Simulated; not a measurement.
## C: relaxed-ion elastic tensor

All numbers below come from DFT PBE, scalar-relativistic, plane waves, PAW. Cutoff 420 eV, 26×26×14 k-points (Γ-centred), fixed occupations. No spin polarisation.

The cell, relaxed at this level:
```xyz
2
Lattice="1.2332 -2.1360 -0.0071 1.2332 2.1360 -0.0071 -1.1957 0.0000 4.3868" Properties=species:S:1:pos:R:3 pbc="T T T"
C     0.6354    1.4240    2.1863
C     0.6354   -1.4240    2.1863
```

The structure comes from a generated guess, relaxed at this level; another structure or a mixture of phases may lie lower. No dispersion correction is applied, so modes and constants that involve weak contacts between layers, chains or molecules come out too soft.

(1) Give the relaxed-ion elastic constants (GPa, Voigt order xx yy zz yz xz xy, on the Cartesian axes of the cell above).

(2) Is the crystal stable against homogeneous strain?

Answers

(1)
```
805.2 142.9  -0.2   0.0  -4.7   0.0
142.9 805.2  -0.2   0.0  -0.8   0.0
 -0.2  -0.2   1.4   0.0   0.0   0.0
  0.0   0.0   0.0  -0.1   0.0  -1.9
 -4.7  -0.8  -0.1   0.0   0.3   0.0
  0.0   0.0   0.0  -1.9   0.0 331.1
```

(2) No: the tensor has an eigenvalue of -0.1 GPa, so some strain lowers the energy.

Run time: the PBE elastic-constant run behind this (2 atoms in its input) needed 18 min (wall time) on one thread of Arm Neoverse V2, with a peak memory of 1.4 GiB. Launch command: `dft run input.yaml --threads 1 --pin off --max-ram 2560MiB --backend cpu --events-out ev --progress --plain --runs-dir out`. The host was shared, and the program was a development build.
